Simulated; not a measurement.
Contact hyperfine fields in FeBO₃

Cell: a COD entry, ions relaxed with PBE at fixed cell.

```yaml
crystal:
  lattice:
    - [2.31300, 1.33541, 4.83100]
    - [-2.31300, 1.33541, 4.83100]
    - [0.00000, -2.67082, 4.83100]
  atoms:
    - { symbol: Fe, position: [0.00000, 0.00000, 0.00000] }
    - { symbol: Fe, position: [0.50000, 0.50000, 0.50000] }
    - { symbol: B, position: [0.25000, 0.25000, 0.25000] }
    - { symbol: B, position: [0.75000, 0.75000, 0.75000] }
    - { symbol: O, position: [0.54798, 0.95202, 0.25000] }
    - { symbol: O, position: [0.25000, 0.54798, 0.95202] }
    - { symbol: O, position: [0.95202, 0.25000, 0.54798] }
    - { symbol: O, position: [0.45202, 0.04798, 0.75000] }
    - { symbol: O, position: [0.75000, 0.45202, 0.04798] }
    - { symbol: O, position: [0.04798, 0.75000, 0.45202] }
```

Sites (sets of like atoms) are named by element and the number of their first atom in this list.

All values are calculated (DFT, PBE, plane waves and PAW, scalar-relativistic, collinear spin, 420 eV cutoff, Γ-centred 12×12×12 k-points, Fermi–Dirac smearing 0.05 eV), not measured. Start moments as typed (μB): 5 -5 0 0 0 0 0 0 0 0 by atom. The program fits them to the shells of the files, so those used differ somewhat.

B_c = (2μ₀/3)μB(ρ↑ − ρ↓), with the spin density averaged over the Thomson radius around the nucleus, 7.77 T per e/Å³, positive along the up direction of the run. The valence column is what the valence and semicore waves of the PAW files give as listed; the rest comes from solving these waves and the inner shells again in each spin's potential.

Question: What moments and contact fields does each site carry?

Answer: The cell's net moment is 0.00 μB. One atom of each set is listed; on Fe some atoms of the set carry the same values with the opposite sign.

```csv
site,atom,m (μB),B_c (T),valence column (T),rest (T)
Fe,1,3.68,-33.4,41.2,-74.6
B,3,0.00,0.0,0.0,0.0
O,5,0.00,0.0,0.0,0.0
```

On Fe the field amounts to -9.1 T per μB of the site's moment: core polarisation sets it against the moment.

At this cell the PBE pressure is 5 GPa, with principal stresses up to 5 GPa in size, so it isn't the equilibrium cell of PBE. The magnetic order is the one that the run reached from its start moments, not necessarily the measured one. Semilocal functionals underestimate core polarisation, so for a given moment the contact field on a magnetic ion comes out too small, by up to a factor of two. Orbital and dipolar fields are left out; they are small for half-filled shells and for d³ or d⁸ ions in regular octahedra, but can rival the contact field on other open-shell ions. The positions come from a relaxation that may have had another order of the moments. The zeros on B and O can come from up and down neighbours that cancel in this order.

Timing: the run behind this (10 atoms in its input) took 72 s of wall time on 4 threads of Intel Xeon Platinum 8488C (Sapphire Rapids), with a peak memory of 1.9 GiB. Launch command: `dft run input.yaml --threads 4 --pin off --max-ram 8192MiB --backend cpu --events-out ev --progress --plain --runs-dir out`. The host was shared, and the program was a development build.
